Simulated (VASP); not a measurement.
PRu:

```xyz
2
Lattice="0.0000 2.4364 2.4364 2.4364 0.0000 2.4364 2.4364 2.4364 0.0000" Properties=species:S:1:pos:R:3 pbc="T T T"
Ru    0.0000    0.0000    0.0000
P     2.4364    2.4364    2.4364
```

Measurements of this composition are mostly on another form, of space group No. 62.

Base run:

| Quantity | Value |
| --- | --- |
| Program | VASP 6.6.1 |
| Functional | LDA |
| Potentials or basis | VASP PAW LDA potentials, release 64 (Ru_pv, P) |
| Cutoff | 520 eV |
| k mesh | 15 × 15 × 15 |
| Occupations | fermi-dirac, width 0.08 eV |
| Spin | no spin polarisation |

Its results: band gap on the k mesh none (metal or under the smearing width); pressure -9.8 GPa.

Question: The run is repeated on the same cell with these changes: functional from LDA to PBEsol; potentials or basis from VASP PAW LDA potentials, release 64 (Ru_pv, P) to VASP PAW PBE potentials, release 64 (Ru_pv, P). What comes out?

Answer: Band gap on the k mesh none (metal or under the smearing width); pressure -6.6 GPa.

Caveats: the PAW data sets were made with another functional, which shifts forces and pressure a little (some runs).

Wall time of the runs with 2 atoms in the input: LDA single point, 46 s; PBEsol single point, 48 s. They ran on one MPI rank of Intel Xeon Platinum 8488C (Sapphire Rapids). Launch command: `mpirun -np 1 vasp_std > vasp.out`. The times give a sense of scale, and aren't a controlled comparison. The hosts were shared with other jobs.
